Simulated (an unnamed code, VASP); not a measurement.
NbP2 in VASP and in the unnamed code

```
Nb P
1.0
    -1.61165    1.61165    9.32980
     1.61165   -1.61165    9.32980
     1.61165    1.61165   -9.32980
Nb P
2 4
Direct
  0.00000 0.00000 0.00000
  0.75000 0.25000 0.50000
  0.43031 0.43031 0.00000
  0.18031 0.68031 0.50000
  0.31969 0.81969 0.50000
  0.56969 0.56969 0.00000
```

Alike in both runs: functional PBE; k mesh 6 × 6 × 6; occupations gaussian, width 0.1 eV; no spin polarisation.

The unnamed code relaxed the structure, and its values are those at the end. VASP's run is a single point on that final structure, the one shown.

|  | VASP | unnamed code |
| --- | --- | --- |
| version | VASP 6.6.1 | unnamed code |
| potentials or method | VASP PAW PBE potentials, release 64 (Nb_sv, P) | scalar-relativistic, plane waves, PAW |
| plane-wave cutoff (eV) | 520 | 420 |
| valence electrons in the cell | 46 | 46 |

```tsv
	VASP	unnamed code	unnamed code less VASP
gap on the k mesh at the Fermi level (eV)	none	none	-
pressure (GPa)	-0.2	0.1	+0.28
rms of the force components (eV/Å)	0.026	0.012	-0.0133
```

A gap of «none» marks a metal or a gap that the smearing closes.

Caveats: the k mesh is coarse (spacing up to 0.46 Å⁻¹), so the values aren't converged.

Run times:

- unnamed code: 108 s of wall time on 1 thread of an Intel Xeon Platinum 8259CL (Skylake/Cascade Lake), started by `dft run input.yaml --threads 1 --pin off --max-ram 2560MiB --backend cpu --events-out ev --progress --plain --runs-dir out`.

Each time is that of a single run on a host shared with other jobs, which can slow it. The unnamed code's time covers its whole relaxation, of 15 steps. The unnamed code was a development build.
